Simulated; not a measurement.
# Structure search for Cs₃LuO₃

Theory: DFT PBE, scalar-relativistic, plane waves, PAW. Settings: cutoff 420 eV, Γ-centred meshes spaced at most about 0.3 Å⁻¹, and about 0.25 Å⁻¹ or finer for metals (2π included), Gaussian smearing. No spin polarisation.

Energies over the elements count from the elements' standard structures at the same level (O₂ as a molecule), with no fitted energy shifts.

These are static total energies at zero pressure. Only the structures computed here compete, so a lower one can exist. Kohn–Sham gaps at this level usually fall short of measured ones.

Invented guesses were relaxed alike, and ends that match in structure were merged. ΔE counts from the first row. Coordination counts O atoms around Cs and Lu (those within 1.25 times the shortest such distance or 1.15 times the sum of covalent radii; a plus sign parts nearer from farther groups; a slash parts the counts of unlike sites).

```csv
#,reached from,type and space group,atoms,Å³/atom,coordination,ΔE (meV/atom),gap on mesh (eV)
1,"a relaxed cell, shaken at random and relaxed again",P1 (No. 1),7,27.6,"Cs 2+2/4/4+2, Lu 4",0,1.79
2,random cell,Immm (No. 71),7,28.5,"Cs 3/4, Lu 2+2",531,0.00
3,Ca3BN3 type (P4/mmm),P4/mmm (No. 123),7,30.2,"Cs 4/5, Lu 2",660,0.00
4,LiCu3O3 type (Pm-3m),Pm-3m (No. 221),7,24.4,"Cs 4, Lu 6",720,0.79
```

The lowest: Space group P1 (No. 1), triclinic, a = 3.871 Å, b = 7.050 Å, c = 7.833 Å, α = 115.3°, β = 91.3°, γ = 90.0°. Cs on its first site has 2 O at 2.84–2.86 Å, 2 O at 3.19–3.32 Å and 1 Lu at 3.67 Å; Cs on its second site has 4 O at 2.95–2.98 Å and 2 Lu at 3.52–3.54 Å; Cs on its third site is surrounded by 4 O at 3.04–3.06 Å, 2 O at 3.68–3.70 Å, 5 Cs at 3.87–4.16 Å and 4 Lu at 4.02–4.03 Å; around Lu lie 2 O at 2.07 Å, 2 O at 2.20–2.21 Å, 3 Cs at 3.52–3.67 Å, 2 Lu at 3.87 Å and 4 Cs at 4.02–4.03 Å; O on its first site has 1 Lu at 2.07 Å and 5 Cs at 2.86–3.06 Å; 2 more sites not described. Its energy over the elements is −1.877 eV/atom. It lies below the elements, which doesn't yet make it stable against other compounds or structures. An observed structure of this formula, if there is one, may be missing.

```cif
data_structure
_symmetry_space_group_name_H-M 'P1'
_symmetry_Int_Tables_number 1
_cell_length_a 3.8707
_cell_length_b 7.0501
_cell_length_c 7.8331
_cell_angle_alpha 115.308
_cell_angle_beta 91.346
_cell_angle_gamma 90.022
_cell_volume 193.18
loop_
_atom_site_label
_atom_site_type_symbol
_atom_site_symmetry_multiplicity
_atom_site_Wyckoff_symbol
_atom_site_fract_x
_atom_site_fract_y
_atom_site_fract_z
_atom_site_occupancy
Cs1 Cs 1 a 0.07098 0.72520 0.46329 1
Cs2 Cs 1 a 0.58418 0.19200 0.39763 1
Cs3 Cs 1 a 0.56444 0.49626 0.98473 1
Lu1 Lu 1 a 0.06698 0.99435 0.98051 1
O1 O 1 a 0.07658 0.30774 0.17059 1
O2 O 1 a 0.07633 0.86233 0.17138 1
O3 O 1 a 0.56051 0.92213 0.83187 1
```

The second: Space group Immm (No. 71), orthorhombic, a = 4.716 Å, b = 7.654 Å, c = 11.061 Å. Cs on a site of symmetry mm2 has 3 O at 2.95–3.11 Å, 2 Cs at 3.50 Å, 2 Lu at 3.77 Å, 4 O at 4.32 Å, 6 Cs at 4.51–4.72 Å and 2 Lu at 4.62 Å; Cs on a site of symmetry mmm has 4 O at 2.92 Å, 4 Cs at 3.50 Å, 2 O at 3.83 Å and 4 Lu at 4.49 Å; Lu is surrounded by 2 O at 2.10 Å, 2 O at 2.36 Å, 4 Cs at 3.77 Å and 8 Cs at 4.49–4.62 Å; O on a site of symmetry m2m has 1 Lu at 2.10 Å, 2 Cs at 2.92 Å and 2 Cs at 3.11 Å; 1 more site not described. Counting O atoms around Cs and Lu, the first has Cs 2+2/4/4+2, Lu 4 and the second has Cs 3/4, Lu 2+2. Cells relaxed within their symmetry can be saddle points. Some structure types and database cells were kept out of the candidates from the start, so a known form may be missing.
